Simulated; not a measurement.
**ZnCd₃Te₂: competing structures**

Method: DFT PBE, scalar-relativistic, plane waves, PAW. All cells share a 420 eV cutoff and Γ-centred k meshes spaced at most about 0.3 Å⁻¹ (about 0.25 or finer for metals, 2π included). No spin polarisation.

The zero of energy is the elements' standard structures at the same level; no fitted shifts are applied.

Temperature and zero-point effects are left out. The comparison covers the computed candidates alone. Spin–orbit coupling, which can matter for Te, is left out. Zn atoms have no neighbour within bonding distance in P6/mmm at 34.6 Å³/atom, so such a cell has in effect fallen apart. The reference form of Te is held partly by dispersion forces, which this level lacks.

Invented guesses were relaxed alike, and ends that match in structure were merged. ΔE counts from the first row. Coordination counts Te atoms around Cd and Zn (those within 1.25 times the shortest such distance or 1.15 times the sum of covalent radii, 1.27 where that leaves under three; the shortest distance is added where it exceeds 1.18 times the sum of covalent radii). The ends were matched against large subsets of the Crystallography Open Database and the Materials Project, so a missing match doesn't prove that a structure is unreported.

```json
{"#": "1", "reached from": "random cell", "type and space group": "P6/mmm (No. 191)", "atoms": "6", "Å³/atom": "34.2", "coordination": "Zn 12 from 4.8 Å, Cd 4", "ΔE (meV/atom)": "0", "gap on mesh (eV)": "0.00", "in databases": "no match"}
{"#": "2", "reached from": "CeB2Rh3 type (P6/mmm)", "type and space group": "P6/mmm (No. 191)", "atoms": "6", "Å³/atom": "34.6", "coordination": "Zn 6 from 4.3 Å, Cd 4", "ΔE (meV/atom)": "19", "gap on mesh (eV)": "0.00", "in databases": "no match"}
{"#": "3", "reached from": "Ag3AuS2 type (R-3m)", "type and space group": "R-3m (No. 166)", "atoms": "6", "Å³/atom": "47.3", "coordination": "Zn 2, Cd 2", "ΔE (meV/atom)": "216", "gap on mesh (eV)": "0.00", "in databases": "no match"}
```

The lowest: Space group P6/mmm (No. 191), hexagonal, a = 7.445 Å, c = 4.273 Å. Zn is surrounded by 6 Cd at 3.72 Å and 2 Zn at 4.27 Å; Cd is surrounded by 4 Te at 3.03 Å, 2 Zn at 3.72 Å, 4 Cd at 3.72 Å and 2 Cd at 4.27 Å; around Te lie 6 Cd at 3.03 Å. Its energy over the elements is +0.07 eV/atom. It can't be a ground state, since the elements alone are lower. An observed structure of this formula, if there is one, may be missing.

```cif
data_structure
_symmetry_space_group_name_H-M 'P 1'
_symmetry_Int_Tables_number 1
_cell_length_a 7.4452
_cell_length_b 7.4452
_cell_length_c 4.2730
_cell_angle_alpha 90.000
_cell_angle_beta 90.000
_cell_angle_gamma 120.000
_cell_volume 205.12
loop_
_atom_site_label
_atom_site_type_symbol
_atom_site_fract_x
_atom_site_fract_y
_atom_site_fract_z
_atom_site_occupancy
Zn1 Zn 0.00000 0.00000 0.50000 1
Cd1 Cd 0.50000 0.00000 0.50000 1
Cd2 Cd 0.00000 0.50000 0.50000 1
Cd3 Cd 0.50000 0.50000 0.50000 1
Te1 Te 0.33333 0.66667 0.00000 1
Te2 Te 0.66667 0.33333 0.00000 1
```

The second: Space group P6/mmm (No. 191), hexagonal, a = 7.521 Å, c = 4.238 Å. Around Zn lie 2 Zn at 4.24 Å, 12 Cd at 4.32 Å and 6 Te at 4.34 Å (long against the sum of covalent radii); around Cd lie 4 Te at 3.03 Å, 4 Cd at 3.76 Å, 2 Cd at 4.24 Å and 4 Zn at 4.32 Å; around Te lie 6 Cd at 3.03 Å, 5 Te at 4.24–4.34 Å and 3 Zn at 4.34 Å. Counting Te atoms around Cd and Zn, the first has Zn 12 from 4.8 Å, Cd 4 and the second has Zn 6 from 4.3 Å, Cd 4. Cells relaxed within their symmetry can be saddle points. Some types were kept out of the candidates beforehand, so the set may lack a known form.
